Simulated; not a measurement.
# Single point on TiW

System: model TiW in the rock-salt structure (cell doubled), strained and with atoms displaced, expanded.

PBE on all-electron LAPW: scalar-relativistic, point nucleus. Sampling: 1×3×3 Γ-centred mesh with 0.15 eV Fermi–Dirac smearing (a coarse mesh, not converged over the zone). For a metal, stress, forces and moments on so few k-points can be far from the converged ones. Spin-restricted.

Extended XYZ with forces in eV/Å (energy in eV, pressure in GPa):

```xyz
4
Lattice="-5.5141 -0.1006 5.5917 0.0390 2.6544 2.7846 -2.7197 2.6284 -0.0130" Properties=species:S:1:pos:R:3:forces:R:3 pbc="T T T" free_energy=-925000.3872 pressure=-10.68
W    -1.5489    1.1458    1.1806    0.3633    3.2001   -0.3104
Ti   -4.1646    4.1218    3.9731   -0.7657   -3.3033    0.1953
W    -4.3544    1.2014    3.9908    0.5610    1.0093   -0.4704
Ti   -7.0657    3.7579    6.6865   -0.1585   -0.9061    0.5855
```

Stress tensor (GPa, compression positive):
```
-12.86  -0.95   0.48
 -0.95  -2.47   0.48
  0.48   0.48 -16.71
```

**Question.** The same cell and mesh under LDA (PW92): what changes?

**Answer.** Beside PBE, the pressure decreases by 7.70 GPa to -18.38 GPa, and the forces move by 0.251 eV/Å (r.m.s. over the atoms).

```tsv
atom	Fx (eV/Å)	Fy (eV/Å)	Fz (eV/Å)
W1	0.367	2.892	-0.306
Ti2	-0.687	-2.938	0.207
W3	0.496	0.930	-0.428
Ti4	-0.176	-0.884	0.527
```
